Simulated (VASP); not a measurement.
Runs of VASP 6.6.1 on TaS2. The cell holds a sheet with vacuum, 3 atoms: a = 3.316 Å, b = 3.316 Å, c = 19.120 Å, α = 90.00°, β = 90.00°, γ = 120.00°. The cell was built by a generator and needn't be a form met in nature.

| task | level | spin | cell | k mesh | cutoff (eV) | grid for exact exchange (PRECFOCK) | dipole correction | screening parameter | mesh quality | gap on the mesh (eV) | largest force (eV/Å) | work function (eV) |
| --- | --- | --- | --- | --- | --- | --- | --- | --- | --- | --- | --- | --- |
| work function | HSE06 | off | P-6m2, 60.71 Å³/atom | 6 × 6 × 1 | 520 | Fast | yes | 0.2 1/A | coarse | none | (b) | 6.04 |
| relaxation of cell and atoms | PBE+D4 | off | relaxed | 12 × 12 × 1 | 600 | - | no | - | not flagged | none | - | - |
| work function | PBE | non-collinear, zero start, SOC | P-6m2, 60.71 Å³/atom | 12 × 12 × 1 | 520 | - | yes | - | not flagged | - | (a) | 5.88 |
| work function | PBE | off | P-6m2, 60.71 Å³/atom | 12 × 12 × 1 | 520 | - | yes | - | not flagged | none | 0.11 | 5.90 |

Alike in all rows: potentials or basis VASP PAW PBE potentials, release 64 (S, Ta_pv); smearing gaussian 0.08 eV.

Task: Fill in the values left out.

Result: (a) 0.10; (b) 0.28.

Caveats: some runs use coarse meshes; the PAW data sets were made with another functional, which shifts forces and pressure a little (some runs).

A k mesh can miss the band edges, and rows without SOC leave out spin-orbit coupling on Ta.

A gap of «none» marks a metal or a gap under the smearing width.

Timing: 4 timed runs behind this took 18 s to 2.3 min of wall time each, on 4 MPI ranks of Intel Xeon 6975P-C (Granite Rapids). Of these: PBE+D4 cell relaxation, 31 s. Launch command of the longest: `mpirun -np 4 vasp_ncl > vasp.out`. The hosts were shared with other jobs.
